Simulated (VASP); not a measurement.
**VASP 6.6.1 run: GeSe**

INCAR

```
SIGMA = 0.02
LASPH = .TRUE.
PREC = Accurate
LREAL = .FALSE.
NBANDS = 17
IBRION = -1
EDIFF = 1E-7
NELM = 99
LWAVE = .FALSE.
ISMEAR = -1
ISIF = 2
NSW = 0
LCHARG = .FALSE.
GGA = PE
ENCUT = 520
IVDW = 10
```

KPOINTS

```
KPOINTS created by Atomic Simulation Environment
0
Gamma
8 8 8
0 0 0
```

POSCAR

```
Ge Se
 1.0000000000000000
    -0.0000000000000000    2.8108905654226368    2.8108905654226368
     2.8108905654226368    0.0000000000000000    2.8108905654226368
     2.8108905654226368    2.8108905654226368   -0.0000000000000000
 Ge  Se
   1   1
Cartesian
 -0.0000000000000000 -0.0000000000000000  0.0000000000000000
  2.8108905654226368  2.8108905654226368  2.8108905654226368
```

The recommended PBE PAW datasets give the neutral cell 20 valence electrons.

Command

```
mpirun -np 1 vasp_std
```

Question: How does this run end, and what does it give?

Answer: It converged. Results: gap between bands v and c on the k mesh 0.13 eV; least direct gap on the k mesh 0.13 eV; pressure -1.7 GPa. Band v is the last that the valence electrons fill when counted band by band, and c is the next.

OSZICAR

```
N       E                     dE             d eps       ncg     rms          rms(c)
DAV:   1     0.115832857012E+03    0.11583E+03   -0.10142E+04  1087   0.241E+03
DAV:   2     0.533766612142E+01   -0.11050E+03   -0.10651E+03  1066   0.439E+02
DAV:   3    -0.820700794364E+01   -0.13545E+02   -0.13448E+02  1171   0.100E+02
DAV:   4    -0.852904058690E+01   -0.32203E+00   -0.32175E+00  1207   0.155E+01
DAV:   5    -0.853300207392E+01   -0.39615E-02   -0.39612E-02  1218   0.205E+00    0.311E+00
DAV:   6    -0.843981395496E+01    0.93188E-01   -0.24005E-01  1441   0.317E+00    0.189E+00
DAV:   7    -0.844120496095E+01   -0.13910E-02   -0.44046E-02  1126   0.103E+00    0.888E-01
DAV:   8    -0.844310372169E+01   -0.18988E-02   -0.55606E-03  1296   0.861E-01    0.101E-01
DAV:   9    -0.844301699168E+01    0.86730E-04   -0.77669E-04  1394   0.354E-01    0.364E-02
DAV:  10    -0.844305057711E+01   -0.33585E-04   -0.92708E-05  1178   0.657E-02    0.118E-02
DAV:  11    -0.844305202787E+01   -0.14508E-05   -0.21756E-05  1398   0.638E-02    0.236E-03
DAV:  12    -0.844305210019E+01   -0.72317E-07   -0.14962E-06  1285   0.125E-02    0.180E-03
DAV:  13    -0.844305187703E+01    0.22316E-06   -0.11792E-07  1004   0.497E-03    0.627E-04
DAV:  14    -0.844305181470E+01    0.62333E-07   -0.33988E-08   613   0.112E-03
   1 F= -.90096353E+01 E0= -.90095848E+01  d E =-.100920E-03
```

On sound settings PBE gives a gap of 0.13 eV on its mesh and a pressure of 1.3 GPa for the intended cell.

Run time: the VASP run behind this (2 atoms in its input) needed 24 s of wall time on one MPI rank of Intel Xeon Platinum 8488C. The host was shared with other jobs.
